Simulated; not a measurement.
**Calculated with an electronic-structure code: CoN, relaxation**

input.yaml:

```yaml
crystal:
  lattice:
    - [0.0, 2.03196286, 2.03196286]
    - [2.03196286, 0.0, 2.03196286]
    - [2.03196286, 2.03196286, 0.0]
  atoms:
    - { symbol: Co, position: [0.0, 0.0, 0.0], spin: 4.0 }
    - { symbol: "N", position: [0.5, 0.5, 0.5] }
  symmetry: { detect: false, time_reversal: true }
kpoints:
  mp_grid: { grid: [10, 10, 10], shift: [0, 0, 0] }
magnetization:
  spin_polarized: true
scf:
  occupations: { method: fermi_dirac }
  lower_state_search: "off"
hamiltonian:
  pseudopotentials: { kind: paw }
  xc: r2scan
  hubbard:
    projectors: all-electron-ortho-atomic
    sites: [{ species: Co, l: d, u_eff: 4.72 }]
basis:
  ecutwfc: 500
  fft_grid_basis: typed
relax:
  max_steps: 40
  cell: { p_target: 0.0 }
output:
  forces: true
  stress: true
  eigenvalues: true
  bader: true
  populations: true
  elf: true
  write_potential: true
  volumetric_format: npy
  dos:
    e_range: [-12, 8]
    de: 0.05
    projected: { site_lists: { Co: [Co], "N": ["N"] } }
checkpoint:
  read: saved_state
```

Launch command:

```bash
dft run input.yaml --threads 2 --pin off --max-ram 4096MiB --backend cpu --events-out ev --progress --plain --runs-dir out
```

Origin of the cell: a known structure type with other elements, at an estimated volume, so it need not be a known compound.

The smearing width isn't typed, so it takes its default of 0.1 eV.

The saved state is a converged single point of the same cell, with its larger moments on Co1 up, N2 down.

The program first moved the atoms by about 0.01 Å at random, to leave a saddle point that the symmetry would hold.

Steps («new basis» is an SCF on plane waves selected anew at the same cell):

| step | ΔF (meV/atom) | max force component (eV/Å) | P (GPa) | volume (Å³) | SCF iterations | step was |
| --- | --- | --- | --- | --- | --- | --- |
| 1 | 0.0 | 0.212 | 27.32 | 16.78 | 7 | accepted |
| 2 | -54.7 | 0.145 | 14.13 | 17.64 | 11 | accepted |
| 3 | -79.9 | 0.062 | 2.29 | 18.66 | 11 | accepted |
| 4 | -80.7 | 0.002 | -0.11 | 18.92 | 8 | accepted |
| 5 | -80.7 | 0.000 | -0.01 | 18.90 | 5 | accepted |
| 6 | -80.7 | 0.001 | 0.00 | 18.90 | 5 | accepted |
| 7 | -82.4 | 0.001 | 0.07 | 18.90 | 17 | new basis |
| 8 | -82.4 | 0.000 | 0.00 | 18.91 | 5 | accepted |
| 9 | -82.4 | 0.000 | 0.00 | 18.91 | 10 | new basis |

Before:

Space group Fm-3m (No. 225); the run's cell has a = 2.874 Å, b = 2.874 Å, c = 2.874 Å, α = 60.00°, β = 60.00°, γ = 60.00°. Shortest distances: Co–N 2.03 Å, Co–Co 2.87 Å, N–N 2.87 Å.

After:

Space group R-3m (No. 166); the run's cell has a = 3.000 Å, b = 2.981 Å, c = 3.000 Å, α = 59.79°, β = 60.00°, γ = 59.79°. Shortest distances: Co–N 2.11 Å, Co–Co 2.98 Å, N–N 2.98 Å.

```yaml
crystal:
  lattice:
    - [0.00000, 2.12131, 2.12132]
    - [2.10799, 0.01334, 2.10798]
    - [2.12134, 2.12131, 0.00000]
  atoms:
    - { symbol: Co, position: [0.99982, 0.00073, 0.99996] }
    - { symbol: N, position: [0.49982, 0.50072, 0.49996] }
```

```
Free energy lowered by                                  : 82.4 meV/atom
Volume change                                           : 12.71 %
Final pressure                                          : 0.00 GPa
Relaxation steps listed                                 : 9
Site moments at the end (small spheres, which read low) : Co1 +2.4, N2 -0.5 μB
Total moment                                            : 2.00 μB
```

Caveats: the displaced walk ended near the symmetry of the start; the magnetic state was chosen at the start cell and may not be the lowest after relaxing; the program displaced the start to leave a saddle point.

The run took 550 s of wall time on 2 CPU thread(s) of a shared host, from a saved density.
